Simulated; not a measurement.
The cell is GeH (chair-type functionalised monolayer); cell and atoms were relaxed with r2SCAN. The sheet's in-plane cell has a = 4.012 Å, b = 4.012 Å (γ = 120.0°), and its outermost atoms lie 3.80 Å apart along the normal. Ge is surrounded by 1 H at 1.53 Å and 3 Ge at 2.43 Å; H is surrounded by 1 Ge at 1.53 Å.

```yaml
crystal:
  lattice:
    - [4.01182, 0.00000, 0.00000]
    - [-2.00591, 3.47434, 0.00000]
    - [0.00000, 0.00000, 31.37160]
  atoms:
    - { symbol: Ge, position: [0.33333, 0.66667, 0.33046] }
    - { symbol: Ge, position: [0.66667, 0.33333, 0.30706] }
    - { symbol: H, position: [0.33333, 0.66667, 0.37938] }
    - { symbol: H, position: [0.66667, 0.33333, 0.25814] }
```
Periodic in the plane only; c spans the vacuum.

5 runs of the program on this cell differ in the functional (and in the settings that go with it). Levels are in eV from each run's valence top; v1 is the last filled band, c1 the first empty one.

Run A, mean stress +1.0 N/m (compression positive):
```
point     v4     v3     v2     v1    c1    c2
    Γ  -6.32  -2.53   0.00   0.00  1.22  3.79
    M  -7.78  -3.71  -2.85  -1.56  2.00  3.79
    K  -8.50  -3.35  -3.12  -3.12  4.32  4.63
```

Run B, mean stress +0.3 N/m (compression positive):
```
point     v4     v3     v2     v1    c1    c2
    Γ  -6.98  -2.89   0.00   0.00  1.97  4.45
    M  -8.53  -4.15  -3.24  -1.70  2.69  4.52
    K  -9.32  -3.65  -3.52  -3.52  5.03  5.48
```

Run C, mean stress -0.8 N/m (compression positive):
```
point     v4     v3     v2     v1    c1    c2
    Γ  -6.31  -2.41   0.00   0.00  1.08  3.87
    M  -7.80  -3.66  -2.75  -1.56  1.89  3.66
    K  -8.53  -3.37  -3.04  -3.04  4.13  4.56
```

Run D, mean stress +0.2 N/m (compression positive):
```
point     v4     v3     v2     v1    c1    c2
    Γ  -7.08  -2.96   0.00   0.00  2.60  5.06
    M  -8.63  -4.23  -3.30  -1.74  3.34  5.21
    K  -9.42  -3.73  -3.59  -3.59  5.71  6.18
```

Run E, mean stress 0.0 N/m (compression positive):
```
point     v4     v3     v2     v1    c1    c2
    Γ  -6.55  -2.65   0.00   0.00  1.55  4.43
    M  -8.05  -3.89  -3.00  -1.64  2.29  4.20
    K  -8.81  -3.48  -3.28  -3.28  4.70  5.10
```

Problem. Match the runs to LDA, PBE, r2SCAN, HSE06, PBE0.

Solution. A is PBE, B is HSE06, C is LDA, D is PBE0, E is r2SCAN. In order of the gap: LDA 1.08, PBE 1.22, r2SCAN 1.55, HSE06 1.97, PBE0 2.60 eV.

No spin polarisation and no zero-point or thermal motion; the cell was built from a prototype and may be hypothetical.

The runs are scalar-relativistic, without spin-orbit coupling.

The program warns that its thresholds are loose for a hybrid's stress.

The meshes of the hybrids are coarse, so their gaps aren't converged to the digits shown.

Wall time of the runs with 4 atoms in the input: LDA single point, 5.4 s on 2 threads; PBE band structure, 7 s on 2 threads; r2SCAN single point, 15 s on 2 threads; r2SCAN relaxation, 39 s on one NVIDIA H100 GPU, with 2 threads; PBE relaxation, 43 s on one NVIDIA H100 GPU, with 2 threads; HSE06 single point, 67 s on one NVIDIA H100 GPU, with 2 threads; PBE0 single point, 70 s on one NVIDIA H100 GPU, with 2 threads. They ran on 2 threads of AMD EPYC 7R13 (Zen 3), plus one NVIDIA H100 GPU for 4 of the runs. The times give a sense of scale, and aren't a controlled comparison. The hosts were shared, so the times are rough. The program was a development build.
